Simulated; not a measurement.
Computed with an electronic-structure code, DFT PBE, scalar-relativistic, plane waves, PAW. All cells share a 420 eV cutoff and Γ-centred k meshes spaced at most about 0.3 Å⁻¹ (about 0.25 or finer for metals, 2π included). No spin polarisation.

All energies are static (0 K, no zero-point motion).

Two forms of Sn₃GeSe₄ were relaxed alike.

A.

```cif
data_structure
_symmetry_space_group_name_H-M 'Cmmm'
_symmetry_Int_Tables_number 65
_cell_length_a 8.4445
_cell_length_b 11.9345
_cell_length_c 4.2168
_cell_angle_alpha 90.000
_cell_angle_beta 90.000
_cell_angle_gamma 90.000
_cell_volume 424.97
loop_
_atom_site_label
_atom_site_type_symbol
_atom_site_symmetry_multiplicity
_atom_site_Wyckoff_symbol
_atom_site_fract_x
_atom_site_fract_y
_atom_site_fract_z
_atom_site_occupancy
Sn1 Sn 4 f 0.25000 0.25000 0.50000 1
Sn2 Sn 2 b 0.50000 0.00000 0.00000 1
Ge1 Ge 2 a 0.00000 0.00000 0.00000 1
Se1 Se 4 i 0.50000 0.74415 0.00000 1
Se2 Se 4 h 0.76169 0.00000 0.50000 1
```

B.

```cif
data_structure
_symmetry_space_group_name_H-M 'Pm'
_symmetry_Int_Tables_number 6
_cell_length_a 7.3298
_cell_length_b 4.2008
_cell_length_c 7.4844
_cell_angle_alpha 90.000
_cell_angle_beta 108.939
_cell_angle_gamma 90.000
_cell_volume 217.98
loop_
_atom_site_label
_atom_site_type_symbol
_atom_site_symmetry_multiplicity
_atom_site_Wyckoff_symbol
_atom_site_fract_x
_atom_site_fract_y
_atom_site_fract_z
_atom_site_occupancy
Sn1 Sn 1 a 0.50339 0.00000 0.00595 1
Sn2 Sn 1 a 0.00457 0.00000 0.51050 1
Sn3 Sn 1 b 0.50818 0.50000 0.52311 1
Ge1 Ge 1 b 0.00584 0.50000 0.03411 1
Se1 Se 1 b 0.75895 0.50000 0.22746 1
Se2 Se 1 a 0.22394 0.00000 0.22066 1
Se3 Se 1 a 0.74615 0.00000 0.74128 1
Se4 Se 1 b 0.24898 0.50000 0.73692 1
```

Question: Which form is favoured at zero pressure, and by what margin per atom?

Answer: B is lower, by 9 meV/atom. A has Sn and Ge ordered on rock salt sites, space group Cmmm (No. 65), 26.6 Å³/atom and no gap on its mesh; B has Sn and Ge ordered on rock salt sites, space group Pm (No. 6), 27.2 Å³/atom and no gap. Counting Se atoms around Ge and Sn (those within 1.25 times the shortest such distance or 1.15 times the sum of covalent radii; a plus sign parts nearer from farther groups; the shortest distance is added where it is long for a bond; a slash parts the counts of unlike sites), A has Sn 6, Ge 6 from 2.9 Å and B has Sn 3+3/6, Ge 3+3. Origin: A, invented; B, invented, then shaken at random and relaxed again. Shaken at random and relaxed again, A falls into B, 9 meV/atom lower, so it is a saddle point or a shallow minimum.

For metals, differences of a few meV/atom aren't resolved. The zero gap of Cmmm, Pm may come from the functional, which often closes small gaps. Cells without such a test can be saddle points.
